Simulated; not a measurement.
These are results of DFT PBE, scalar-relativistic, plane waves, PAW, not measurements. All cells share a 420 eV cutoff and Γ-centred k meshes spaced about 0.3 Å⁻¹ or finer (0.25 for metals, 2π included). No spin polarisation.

Temperature and zero-point effects are left out.

Two forms of BaPtPbSe₃ were relaxed alike.

A.

```cif
data_structure
_symmetry_space_group_name_H-M 'P4mm'
_symmetry_Int_Tables_number 99
_cell_length_a 4.7416
_cell_length_b 4.7416
_cell_length_c 7.6527
_cell_angle_alpha 90.000
_cell_angle_beta 90.000
_cell_angle_gamma 90.000
_cell_volume 172.06
loop_
_atom_site_label
_atom_site_type_symbol
_atom_site_symmetry_multiplicity
_atom_site_Wyckoff_symbol
_atom_site_fract_x
_atom_site_fract_y
_atom_site_fract_z
_atom_site_occupancy
Ba1 Ba 1 a 0.00000 0.00000 0.31122 1
Pt1 Pt 1 b 0.50000 0.50000 0.86365 1
Pb1 Pb 1 a 0.00000 0.00000 0.76581 1
Se1 Se 2 c 0.50000 0.00000 0.99457 1
Se2 Se 1 b 0.50000 0.50000 0.50384 1
```

B.

```cif
data_structure
_symmetry_space_group_name_H-M 'Cm'
_symmetry_Int_Tables_number 8
_cell_length_a 18.7176
_cell_length_b 4.2528
_cell_length_c 4.7838
_cell_angle_alpha 90.000
_cell_angle_beta 92.133
_cell_angle_gamma 90.000
_cell_volume 380.53
loop_
_atom_site_label
_atom_site_type_symbol
_atom_site_symmetry_multiplicity
_atom_site_Wyckoff_symbol
_atom_site_fract_x
_atom_site_fract_y
_atom_site_fract_z
_atom_site_occupancy
Ba1 Ba 2 a 0.24494 0.00000 0.61934 1
Pt1 Pt 2 a 0.15520 0.50000 0.12415 1
Pb1 Pb 2 a 0.44321 0.50000 0.32230 1
Se1 Se 2 a 0.09636 0.00000 0.07249 1
Se2 Se 2 a 0.28549 0.50000 0.11685 1
Se3 Se 2 a 0.42410 0.00000 0.70386 1
```

Question: Which form is favoured at zero pressure, and by what margin per atom?

Answer: B is lower, by 104 meV/atom. A has space group P4mm (No. 99), 28.7 Å³/atom and no gap on its mesh; B has space group Cm (No. 8), 31.7 Å³/atom and no gap. Counting Se atoms around Ba, Pb and Pt (those within 1.25 times the shortest such distance or 1.15 times the sum of covalent radii), A has Ba 8, Pt 5, Pb 4 and B has Ba 7, Pt 3, Pb 4. The lower one is the more open, so pressure narrows the difference. Both come from trial cells of a structure search.

These runs have no spin–orbit coupling, which can matter for Pb and Pt. Trial moments fell under 0.15 μB along the way in P4mm; another start might hold them. Cells relaxed within their symmetry can be saddle points.

Wall times with 6 atoms in the input, where recorded: PBE single point (2 runs), 71 s to 1.7 min each on one thread; PBE cell relaxation (2 runs), 4.8 to 13 min each on 1 to 4 threads. They ran on AMD EPYC 7R43 (Zen 3). Launch command of the longest: `dft run input.yaml --threads 4 --pin off --max-ram 10240MiB --backend cpu --events-out ev --progress --plain --runs-dir out`. This isn't a like-for-like benchmark. The hosts were shared, so the times are rough. The program was a development build.
